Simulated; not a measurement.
An ordered 8-atom cell of In3GaN4 on the zincblende lattice, 8 atoms and 72 valence electrons in a cell of about 116 Å³, was run 6 times, each time on 4 threads of Intel(R) Xeon(R) Platinum 8259CL CPU @ 2.50GHz (Skylake/Cascade Lake), on a shared host.

```tsv
run	k mesh	irreducible k	cutoff (eV)	plane waves	bands	SCF iterations	wall time	peak host memory (GiB)
relaxation, PBE	8×4×4	35	420	2317	44	78	37 s	0.59
relaxation, r2SCAN	6×4×4	28	500	2973	44	36	?	?
bands, PBE	8×4×4	35	420	2261	42	7	?	?
single point, r2SCAN	8×4×4	35	500	2973	42	9	12 s	0.76
single point, HSE06	4×4×4	21	420	2261	42	23	?	?
single point, PBE+SOC	8×4×4	35	420	2261	84	10	30 s	1.5
```

Question: Estimate the missing times and memories.

Answer:
```csv
run,wall time,peak host memory (GiB)
"single point, HSE06",2.3 min,2.7
"relaxation, r2SCAN",44 s,0.8
"bands, PBE",8.6 s,0.68
```

Only the levels marked +SOC include spin-orbit coupling.
